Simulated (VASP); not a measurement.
# Input and output of a VASP PBE dielectric-response calculation on MgF₂ (fluorite)

INCAR

```
EDIFF = 1E-8
PREC = Accurate
NBANDS = 15
LEPSILON = .TRUE.
GGA = PE
ENCUT = 520
IBRION = -1
LCHARG = .FALSE.
ISIF = 2
ISMEAR = 0
LWAVE = .FALSE.
NSW = 0
SIGMA = 0.01
NELM = 120
LREAL = .FALSE.
LASPH = .TRUE.
```

KPOINTS

```
KPOINTS created by Atomic Simulation Environment
0
Gamma
12 12 12
0 0 0
```

POSCAR

```
Mg F
 1.0000000000000000
    -0.0000000000000000    2.4613375093238576    2.4613375093238576
     2.4613375093238576    0.0000000000000000    2.4613375093238576
     2.4613375093238576    2.4613375093238576    0.0000000000000000
 Mg  F
   1   2
Cartesian
 -0.0000000000000000  0.0000000000000000  0.0000000000000000
  1.2306687546619288  1.2306687546619288  1.2306687546619288
  3.6920062639857858  3.6920062639857858  3.6920062639857858
```

VASP ran with the recommended PBE PAW datasets (16 valence electrons in the cell).

Command

```
mpirun -np 1 vasp_std
```

OSZICAR

```
N       E                     dE             d eps       ncg     rms          rms(c)
DAV:   1     0.568969387558E+02    0.56897E+02   -0.92686E+03  2448   0.100E+03
DAV:   2    -0.148093022213E+02   -0.71706E+02   -0.67971E+02  2776   0.225E+02
DAV:   3    -0.166323627414E+02   -0.18231E+01   -0.18213E+01  2531   0.332E+01
DAV:   4    -0.166388270165E+02   -0.64643E-02   -0.64642E-02  2776   0.224E+00
DAV:   5    -0.166388538670E+02   -0.26851E-04   -0.26851E-04  2587   0.140E-01    0.709E+00
DAV:   6    -0.152702336011E+02    0.13686E+01   -0.31347E+00  2531   0.169E+01    0.202E+00
DAV:   7    -0.152618871298E+02    0.83465E-02   -0.50159E-02  2412   0.187E+00    0.132E+00
DAV:   8    -0.152678469892E+02   -0.59599E-02   -0.28106E-02  2342   0.195E+00    0.193E-01
DAV:   9    -0.152678756567E+02   -0.28667E-04   -0.13686E-03  2783   0.347E-01    0.609E-02
DAV:  10    -0.152681922520E+02   -0.31660E-03   -0.25891E-04  2440   0.131E-01    0.176E-02
DAV:  11    -0.152681927547E+02   -0.50274E-06   -0.12090E-05  2636   0.343E-02    0.399E-03
DAV:  12    -0.152681933768E+02   -0.62212E-06   -0.12306E-06  2447   0.992E-03    0.886E-04
DAV:  13    -0.152681933416E+02    0.35280E-07   -0.85625E-08  2790   0.278E-03    0.568E-04
...
RMM:   8    -0.994042100580E-01    0.21225E-06   -0.22371E-09  7997   0.412E-04    0.113E-04
RMM:   9    -0.994045369119E-01   -0.32685E-06   -0.10222E-09  7339   0.243E-04    0.648E-06
 Linear response to external field, progress :
  Direction:   3
       N       E                     dE             d eps       ncg     rms          rms(c)
RMM:   1    -0.935807057128E-01   -0.93581E-01   -0.17612E-01 10055   0.155E+00
RMM:   2    -0.937735099580E-01   -0.19280E-03   -0.74533E-04  7842   0.195E-01    0.476E-01
RMM:   3    -0.926021728062E-01    0.11713E-02   -0.10062E-03  7479   0.265E-01    0.286E-01
RMM:   4    -0.985678883180E-01   -0.59657E-02   -0.21286E-03  7430   0.389E-01    0.296E-02
RMM:   5    -0.993135467503E-01   -0.74566E-03   -0.31568E-05  7902   0.521E-02    0.470E-03
RMM:   6    -0.993760931928E-01   -0.62546E-04   -0.63544E-07  7992   0.647E-03    0.211E-03
RMM:   7    -0.994044198125E-01   -0.28327E-04   -0.17797E-07  8062   0.346E-03    0.213E-04
RMM:   8    -0.994042061260E-01    0.21369E-06   -0.22922E-09  8010   0.411E-04    0.113E-04
RMM:   9    -0.994045333959E-01   -0.32727E-06   -0.10649E-09  7332   0.243E-04    0.648E-06
```

From OUTCAR

```
k-points           NKPTS =     72   k-points in BZ     NKDIM =     72   number of bands    NBANDS=     15

   NELECT =      16.0000    total number of electrons

   dimension x,y,z NGX =    28 NGY =   28 NGZ =   28
   dimension x,y,z NGXF=    56 NGYF=   56 NGZF=   56

  energy-cutoff  :      520.00
  volume of cell :       29.82
      direct lattice vectors                 reciprocal lattice vectors
     0.000000000  2.461337509  2.461337509    -0.203141584  0.203141584  0.203141584
     2.461337509  0.000000000  2.461337509     0.203141584 -0.203141584  0.203141584
     2.461337509  2.461337509  0.000000000     0.203141584  0.203141584 -0.203141584

 k-points in reciprocal lattice and weights: KPOINTS created by Atomic Simulation Env
   0.00000000  0.00000000  0.00000000       0.001
   0.08333333  0.00000000  0.00000000       0.005
   0.16666667  0.00000000  0.00000000       0.005
   0.25000000  0.00000000  0.00000000       0.005
   0.33333333  0.00000000  0.00000000       0.005
   0.41666667  0.00000000  0.00000000       0.005
   0.50000000  0.00000000  0.00000000       0.002
   0.08333333  0.08333333  0.00000000       0.003
   ...

 E-fermi :   0.2944

 k-point     1 :       0.0000    0.0000    0.0000
  band No.  band energies     occupation
      1     -21.2370      2.00000
      2     -19.2675      2.00000
      3      -2.5068      2.00000
      4      -2.5068      2.00000
      5      -2.5068      2.00000
      6      -0.4443      2.00000
      7      -0.4443      2.00000
      8      -0.4443      2.00000
      9       6.6877      0.00000
     10      15.2422      0.00000
     11      15.2422      0.00000
     12      15.2422      0.00000
     13      18.7908      0.00000
     14      18.7908      0.00000
     15      21.9609      0.00000

 k-point     2 :       0.0833    0.0000    0.0000
  band No.  band energies     occupation
      1     -21.2015      2.00000
      2     -19.2980      2.00000
      3      -2.5063      2.00000
      4      -2.4844      2.00000
      5      -2.4844      2.00000
      6      -0.5859      2.00000
      7      -0.4966      2.00000
      8      -0.4966      2.00000
      9       6.9407      0.00000
     10      14.9985      0.00000
     11      15.3611      0.00000
     12      15.3611      0.00000
     13      18.8126      0.00000
     14      18.8126      0.00000
     15      22.3855      0.00000

 k-point     3 :       0.1667    0.0000    0.0000
  band No.  band energies     occupation
      1     -21.0947      2.00000
      2     -19.3915      2.00000
      3      -2.5056      2.00000
      4      -2.4169      2.00000
      5      -2.4169      2.00000
      6      -0.9415      2.00000
      7      -0.6452      2.00000
      8      -0.6452      2.00000
      9       7.6250      0.00000
     10      14.4510      0.00000
     11      15.7062      0.00000
     12      15.7062      0.00000
     13      18.8605      0.00000
     14      18.8605      0.00000
     15      23.1401      0.00000

 k-point     4 :       0.2500    0.0000    0.0000
  band No.  band energies     occupation
      1     -20.9271      2.00000
      2     -19.5401      2.00000
      3      -2.5037      2.00000
      4      -2.3031      2.00000
      5      -2.3031      2.00000
      6      -1.3757      2.00000
      7      -0.8678      2.00000
      8      -0.8678      2.00000
      9       8.5824      0.00000
     10      13.8454      0.00000
     11      16.2414      0.00000
     12      16.2414      0.00000
     13      18.8884      0.00000
     14      18.8884      0.00000
     15      23.1076      0.00000

 k-point     5 :       0.3333    0.0000    0.0000
  band No.  band energies     occupation
      1     -20.7129      2.00000
      2     -19.7339      2.00000
      3      -2.4910      2.00000
      4      -2.1426      2.00000
      5      -2.1426      2.00000
      6      -1.7796      2.00000
      7      -1.1351      2.00000
      8      -1.1351      2.00000
      9       9.6635      0.00000
     10      13.2456      0.00000
     11      16.8980      0.00000
     12      16.8980      0.00000
     13      18.8351      0.00000
     14      18.8351      0.00000
     15      22.6895      0.00000

 k-point     6 :       0.4167    0.0000    0.0000
  band No.  band energies     occupation
      1     -20.4690      2.00000
      2     -19.9623      2.00000
      3      -2.4482      2.00000
      4      -2.0904      2.00000
      5      -1.9374      2.00000
      6      -1.9374      2.00000
      7      -1.4171      2.00000
      8      -1.4171      2.00000
      9      10.7391      0.00000
     10      12.5878      0.00000
     11      17.5649      0.00000
     12      17.5650      0.00000
     13      18.6445      0.00000
     14      18.6445      0.00000
     15      22.4432      0.00000

 k-point     7 :       0.5000    0.0000    0.0000
  band No.  band energies     occupation
      1     -20.2303      2.00000
      2     -20.1953      2.00000
      3      -2.3879      2.00000
      4      -2.2456      2.00000
      5      -1.7152      2.00000
      6      -1.7152      2.00000
      7      -1.6672      2.00000
      8      -1.6672      2.00000
      9      11.5439      0.00000
     10      11.9487      0.00000
     11      17.9891      0.00000
     12      17.9891      0.00000
     13      18.4036      0.00000
     14      18.4036      0.00000
     15      22.4754      0.00000

 k-point     8 :       0.0833    0.0833    0.0000
  band No.  band energies     occupation
      1     -21.1898      2.00000
      2     -19.3078      2.00000
      3      -2.5594      2.00000
      4      -2.5594      2.00000
      5      -2.3411      2.00000
      6      -0.8032      2.00000
      7      -0.4237      2.00000
      8      -0.4237      2.00000
      9       7.0168      0.00000
     10      14.8483      0.00000
     11      15.4377      0.00000
     12      15.4377      0.00000
     13      18.6689      0.00000
     14      18.9608      0.00000
     15      22.5468      0.00000

 k-point     9 :       0.1667    0.0833    0.0000
  band No.  band energies     occupation
      1     -21.1078      2.00000
      2     -19.3778      2.00000
      3      -2.6038      2.00000
      4      -2.5844      2.00000
      5      -2.1657      2.00000
      6      -1.1944      2.00000
      7      -0.4920      2.00000
      8      -0.4552      2.00000
      9       7.5380      0.00000
     10      14.4008      0.00000
     11      15.6919      0.00000
     12      15.7333      0.00000
     13      18.5473      0.00000
     14      19.1360      0.00000
     15      23.2942      0.00000

 k-point    10 :       0.2500    0.0833    0.0000
  band No.  band energies     occupation
      1     -20.9628      2.00000
      2     -19.5036      2.00000
      3      -2.6363      2.00000
      4      -2.5537      2.00000
      5      -1.9673      2.00000
      6      -1.6365      2.00000
      7      -0.6960      2.00000
      8      -0.5808      2.00000
      9       8.3842      0.00000
     10      13.8833      0.00000
     11      16.0919      0.00000
     12      16.2066      0.00000
     13      18.4338      0.00000
     14      19.2745      0.00000
     15      23.4230      0.00000

 k-point    11 :       0.3333    0.0833    0.0000
  band No.  band energies     occupation
      1     -20.7674      2.00000
      2     -19.6770      2.00000
      3      -2.6532      2.00000
      4      -2.4625      2.00000
      5      -2.0530      2.00000
      6      -1.7463      2.00000
      7      -0.9718      2.00000
      8      -0.7783      2.00000
      9       9.4101      0.00000
     10      13.3722      0.00000
     11      16.6154      0.00000
     12      16.7899      0.00000
     13      18.2867      0.00000
     14      19.2973      0.00000
     15      23.0353      0.00000

 k-point    12 :       0.4167    0.0833    0.0000
  band No.  band energies     occupation
      1     -20.5382      2.00000
      2     -19.8877      2.00000
      3      -2.6413      2.00000
      4      -2.3833      2.00000
      5      -2.3091      2.00000
      6      -1.5083      2.00000
      7      -1.2692      2.00000
      8      -1.0210      2.00000
      9      10.4818      0.00000
     10      12.8175      0.00000
     11      17.1928      0.00000
     12      17.3873      0.00000
     13      18.0689      0.00000
     14      19.1302      0.00000
     15      22.8554      0.00000

 k-point    13 :       0.5000    0.0833    0.0000
  band No.  band energies     occupation
      1     -20.2936      2.00000
      2     -20.1229      2.00000
      3      -2.6465      2.00000
      4      -2.5314      2.00000
      5      -2.0962      2.00000
      6      -1.5542      2.00000
      7      -1.2835      2.00000
      8      -1.2566      2.00000
      9      11.4459      0.00000
     10      12.1537      0.00000
     11      17.6326      0.00000
     12      17.8805      0.00000
     13      17.8959      0.00000
     14      18.7385      0.00000
     15      23.0216      0.00000

 ...

 MACROSCOPIC STATIC DIELECTRIC TENSOR (including local field effects in DFT)
 ------------------------------------------------------
           2.095934     0.000000    -0.000000
           0.000000     2.095934    -0.000000
           0.000000    -0.000000     2.095934

 BORN EFFECTIVE CHARGES (including local field effects) (in |e|, cummulative output)
 ---------------------------------------------------------------------------------
 ion    1
    1     2.09525     0.00000     0.00000
    2    -0.00000     2.09525     0.00000
    3     0.00000     0.00000     2.09525
 ion    2
    1    -1.04762    -0.00000     0.00000
    2     0.00000    -1.04762     0.00000
    3    -0.00000     0.00000    -1.04762
 ion    3
    1    -1.04762    -0.00000     0.00000
    2     0.00000    -1.04762     0.00000
    3    -0.00000     0.00000    -1.04762

  Total        0.8089559      0.8089559      0.8089559      0.0000000     -0.0000000      0.0000000
  in kB       43.4602191     43.4602191     43.4602191      0.0000000     -0.0000000      0.0000000
  external PRESSURE =      43.4602191 kB  Pullay stress =       0.0000000 kB

 POSITION                                       TOTAL-FORCE (eV/Angst)
 -----------------------------------------------------------------------------------
      0.00000      0.00000      0.00000        -0.000000     -0.000000     -0.000000
      1.23067      1.23067      1.23067        -0.000000     -0.000000      0.000000
      3.69201      3.69201      3.69201         0.000000      0.000000      0.000000
 -----------------------------------------------------------------------------------
    total drift:                                0.000000      0.000000      0.000000

  FREE ENERGIE OF THE ION-ELECTRON SYSTEM (eV)
  ---------------------------------------------------
  free  energy   TOTEN  =       -15.2681933421 eV

  energy  without entropy=      -15.2681933421  energy(sigma->0) =      -15.26819334
```

```yaml
ε∞_with_local_fields_xx_yy_zz: 2.10, 2.10, 2.10
mean_Born_charge_by_atom_in_the_order_of_the_cell: 2.10, -1.05, -1.05 e
```

The run took about 4.7 min on one core of a shared host (Intel Xeon Platinum 8488C) and held 0.31 GiB at most.
